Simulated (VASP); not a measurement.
In MnAl (CsCl type) the Mn atom of the primitive cell, with all its periodic images, is moved by 0.06 Å along [111].

```
Mn Al
1.0
     2.94000    0.00000    0.00000
     0.00000    2.94000    0.00000
     0.00000    0.00000    2.94000
Mn Al
1 1
Cartesian
  0.0346 0.0346 0.0346
  1.4700 1.4700 1.4700
```

All numbers below come from VASP, HSE06, plane waves, standard recommended PAW potentials.

Cutoff 351 eV; orbitals from an earlier step on the same cell; potentials Mn_pv Al; PREC = Accurate; HFSCREEN = 0.208; HFRCUT = 0; PRECFOCK = Normal; k-mesh 4×4×4 Γ-centred; Fermi–Dirac smearing of 0.1 eV; no spin polarisation.

Task: What force results?

Result: The force on it along the displacement is -0.3320 eV/Å, a force constant of 5.53 eV/Å². The cell stands under a pressure of -12.3 GPa, which shifts the constant from its value at the relaxed volume.

```csv
atom,Fx (eV/Å),Fy (eV/Å),Fz (eV/Å)
Mn1,-0.1917,-0.1917,-0.1917
Al2,0.1917,0.1917,0.1917
```

The k-mesh is coarse, so these values belong to this mesh and can lie far from the converged ones. This cubic structure is a model: it isn't the usual form of the substance at ambient conditions, and such phases are metastable or hypothetical. Spin polarisation is left out, and a magnetic state may lie lower. Potentials made with PBE were used with another functional.

The VASP run behind this (2 atoms in its input) took 2.8 min (wall time) on one MPI rank (processor not recorded). Command: `vasp_std`. The host was shared, so the time is rough.
